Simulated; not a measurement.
The calculation used DFT PBE, scalar-relativistic, plane waves, PAW. Settings: cutoff 420 eV, Γ-centred meshes spaced at most about 0.3 Å⁻¹, and about 0.25 Å⁻¹ or finer for metals (2π included), Gaussian smearing. No spin polarisation.

All energies are static (0 K, no zero-point motion).

Compare these two cells of GaBiTe2Se, each relaxed at this level.

A.

Space group I-4m2 (No. 119). a = 6.106 Å, b = 6.106 Å, c = 10.989 Å, α = 90.00°, β = 90.00°, γ = 90.00°
```tsv
atom	site	symmetry	x	y	z
Ga	2c	-4m2	0.0000	0.5000	0.2500
Bi	2a	-4m2	0.0000	0.0000	0.0000
Te	4f	2mm.	0.0000	0.5000	0.4976
Se	2d	-4m2	0.5000	0.0000	0.2500
```

B.

Space group P3m1 (No. 156). a = 4.076 Å, b = 4.076 Å, c = 10.536 Å, α = 90.00°, β = 90.00°, γ = 120.00°
```json
{"atom": "Ga", "site": "1a", "symmetry": "3m.", "x": "0.0000", "y": "0.0000", "z": "0.5768"}
{"atom": "Bi", "site": "1c", "symmetry": "3m.", "x": "0.6667", "y": "0.3333", "z": "0.9951"}
{"atom": "Te", "site": "1a", "symmetry": "3m.", "x": "0.0000", "y": "0.0000", "z": "0.1798"}
{"atom": "Te", "site": "1b", "symmetry": "3m.", "x": "0.3333", "y": "0.6667", "z": "0.7896"}
{"atom": "Se", "site": "1b", "symmetry": "3m.", "x": "0.3333", "y": "0.6667", "z": "0.4588"}
```

Question: Which is lower in energy, and by how much?

Answer: B is lower, by 0.39 eV/atom. A has space group I-4m2 (No. 119), 41.0 Å³/atom and no gap on its mesh; B has space group P3m1 (No. 156), 30.3 Å³/atom and no gap. Counting Se or Te atoms around Bi and Ga (for each partner element, those within 1.25 times its shortest distance or 1.15 times the sum of covalent radii, where it is the nearest in units of that sum or under 1.3; a plus sign parts groups by distance over the sum of covalent radii), A has Ga 2, Bi 4 and B has Ga 3+3, Bi 6. In A, around Ga lie 2 Te at 2.72 Å; Bi is surrounded by 4 Te at 3.05 Å; around Te lie 1 Ga at 2.72 Å, 1 Se at 2.77 Å and 2 Bi at 3.05 Å; Se is surrounded by 2 Te at 2.77 Å. In B, Ga is surrounded by 3 Se at 2.66 Å and 3 Te at 3.25 Å; Bi has 6 Te at 3.05–3.20 Å; around Te on its first site lie 3 Bi at 3.05 Å; Se is surrounded by 3 Ga at 2.66 Å and 1 Te at 3.49 Å; 1 more site not described. Both come from invented guesses.

Weakly bound directions are ill-defined at this level, which has no dispersion term (P3m1), and this can change margins and order among such cells. Spin–orbit coupling, which can matter for Bi and Te, is left out. Cells relaxed within their symmetry can be saddle points.
